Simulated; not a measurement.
Level of theory: DFT PBE, scalar-relativistic, plane waves, PAW. All cells share a 420 eV cutoff and Γ-centred k meshes spaced at most about 0.3 Å⁻¹ (about 0.25 or finer for metals, 2π included). Spin is collinear.

Temperature and zero-point effects are left out.

Two relaxed structures of PdAuC₆N₆:

1. (parallel moments up to 0.6 μB)

```
Pd C Au N
1.0
     0.00000    5.47104    5.47104
     5.47104    0.00000    5.47104
     5.47104    5.47104    0.00000
Pd C Au N
1 6 1 6
Direct
  0.00000 0.00000 0.00000
  0.81530 0.18470 0.18470
  0.18470 0.81530 0.18470
  0.18470 0.18470 0.81530
  0.18470 0.81530 0.81530
  0.81530 0.18470 0.81530
  0.81530 0.81530 0.18470
  0.50000 0.50000 0.50000
  0.70915 0.29085 0.29085
  0.29085 0.70915 0.29085
  0.29085 0.29085 0.70915
  0.29085 0.70915 0.70915
  0.70915 0.29085 0.70915
  0.70915 0.70915 0.29085
```

2. (parallel moments up to 0.9 μB, with smaller opposite ones on Au)

```
Pd C Au N
1.0
     0.00000    5.47035    5.47035
     5.47035    0.00000    5.47035
     5.47035    5.47035    0.00000
Pd C Au N
1 6 1 6
Direct
  0.50000 0.50000 0.50000
  0.80641 0.19359 0.19359
  0.19359 0.80641 0.19359
  0.19359 0.19359 0.80641
  0.19359 0.80641 0.80641
  0.80641 0.19359 0.80641
  0.80641 0.80641 0.19359
  0.00000 0.00000 0.00000
  0.70004 0.29996 0.29996
  0.29996 0.70004 0.29996
  0.29996 0.29996 0.70004
  0.29996 0.70004 0.70004
  0.70004 0.29996 0.70004
  0.70004 0.70004 0.29996
```

**Question.** Which placement of the atoms is lower in energy, and by how much?

**Answer.** Cell 1 is lower, by 74 meV/atom. The two share one framework of sites and differ in which element sits where. Cell 1 has space group Fm-3m (No. 225), 23.4 Å³/atom and no gap on its mesh; cell 2 has space group Fm-3m (No. 225), 23.4 Å³/atom and no gap. The shortest distance is 1.16 Å (C–N) in cell 1 and 1.16 Å (C–N) in cell 2. Even the lower one lies +0.76 eV/atom against the reference forms of the elements (uncorrected), so neither is stable at this level. In cell 1, Pd is surrounded by 6 C at 2.02 Å; C is surrounded by 1 N at 1.16 Å and 1 Pd at 2.02 Å; Au has 6 N at 2.29 Å; N is surrounded by 1 C at 1.16 Å and 1 Au at 2.29 Å. In cell 2, Pd is surrounded by 6 N at 2.19 Å; C is surrounded by 1 N at 1.16 Å and 1 Au at 2.12 Å; Au has 6 C at 2.12 Å; N is surrounded by 1 C at 1.16 Å and 1 Pd at 2.19 Å. Both come from invented guesses.

Spin–orbit coupling, which can matter for Au, is left out. Another magnetic order may lie lower. Cells relaxed within their symmetry can be saddle points.
